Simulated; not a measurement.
Ga4AsP3: competing structures

Level of theory: DFT PBE, scalar-relativistic, plane waves, PAW. All cells share a 420 eV cutoff and Γ-centred k meshes spaced at most about 0.3 Å⁻¹ (2π included). No spin polarisation.

The zero of energy is the elements' standard structures at the same level; no fitted shifts are applied. The references include black phosphorus.

All energies are static (0 K, no zero-point motion). Only the structures computed here compete, so a lower one can exist. Kohn–Sham gaps at this level usually fall short of measured ones. The reference forms of As and P are held partly by dispersion forces, which this level lacks.

Invented guesses were relaxed alike, and ends that match in structure were merged. ΔE counts from the first row. Coordination counts As or P atoms around Ga (for each partner element, those within 1.25 times its shortest distance or 1.15 times the sum of covalent radii, where it is the nearest in units of that sum or under 1.3). The ends were matched against large subsets of the Crystallography Open Database and the Materials Project, so a missing match doesn't prove that a structure is unreported.

```tsv
#	reached from	type and space group	atoms	Å³/atom	coordination	ΔE (meV/atom)	gap on mesh (eV)	in databases
1	P and As ordered on zinc blende sites	P-4m2 (No. 115)	8	21.5	Ga 4	0	1.16	no match
2	P and As ordered on zinc blende sites	P-43m (No. 215)	8	21.5	Ga 4	0	1.16	no match
3	P and As ordered on zinc blende sites	Amm2 (No. 38)	8	21.5	Ga 4	2	1.10	no match
4	P and As ordered on wurtzite sites	P3m1 (No. 156)	8	21.5	Ga 4	11	0.93	no match
```

The first two are tied within the noise. The first: Space group P-4m2 (No. 115), tetragonal, a = 3.935 Å, c = 11.130 Å. Ga on its first site has 2 P at 2.39 Å and 2 As at 2.46 Å; Ga on its second site has 4 P at 2.39–2.40 Å; P on a site of symmetry -4m2 is surrounded by 4 Ga at 2.39 Å; around P on a site of symmetry 2mm lie 4 Ga at 2.39–2.40 Å; As has 4 Ga at 2.46 Å. Its energy over the elements is −0.406 eV/atom. It lies below the elements, which doesn't yet make it stable against other compounds or structures. An observed structure of this formula, if there is one, may be missing.

```cif
data_structure
_symmetry_space_group_name_H-M 'P-4m2'
_symmetry_Int_Tables_number 115
_cell_length_a 3.9347
_cell_length_b 3.9347
_cell_length_c 11.1296
_cell_angle_alpha 90.000
_cell_angle_beta 90.000
_cell_angle_gamma 90.000
_cell_volume 172.30
loop_
_atom_site_label
_atom_site_type_symbol
_atom_site_symmetry_multiplicity
_atom_site_Wyckoff_symbol
_atom_site_fract_x
_atom_site_fract_y
_atom_site_fract_z
_atom_site_occupancy
Ga1 Ga 2 g 0.50000 0.00000 0.86796 1
Ga2 Ga 2 g 0.00000 0.50000 0.62257 1
P1 P 1 d 0.00000 0.00000 0.50000 1
P2 P 2 f 0.50000 0.50000 0.25466 1
As1 As 1 a 0.00000 0.00000 0.00000 1
```

The second: Space group P-43m (No. 215), cubic, a = 5.564 Å. Around Ga lie 3 P at 2.40 Å and 1 As at 2.45 Å; P has 4 Ga at 2.40 Å; around As lie 4 Ga at 2.45 Å. Counting As or P atoms around Ga, the first and the second both have Ga 4. Shaken at random and relaxed again, row 1 came back. Cells without such a test can be saddle points.

All four structures keep gallium tetrahedrally bonded, and the three zinc blende orderings lie within 2 meV/atom of one another. Arsenic and phosphorus are isovalent and differ only modestly in size, so exchanging them barely alters the sp³ bonding. In the two lowest structures the Ga–P and Ga–As bonds keep distinct lengths, and the mismatch is probably taken up mainly by small changes in bond angle, which cost little energy. Such weak ordering preferences suggest that configurational entropy would readily favour a disordered anion sublattice at growth temperatures, in line with the familiar zinc blende GaAsP alloy.

The wurtzite ordering lies 11 meV/atom above the lowest row, as expected for weakly ionic III–V compounds, where the staggered zinc blende stacking is usually preferred. Its smaller gap may reflect both the changed stacking and the particular anion order, which this single wurtzite arrangement can't separate. The tabulated gaps don't establish whether the lowest transition is direct or indirect, a central question for light emission in phosphorus-rich GaAsP.
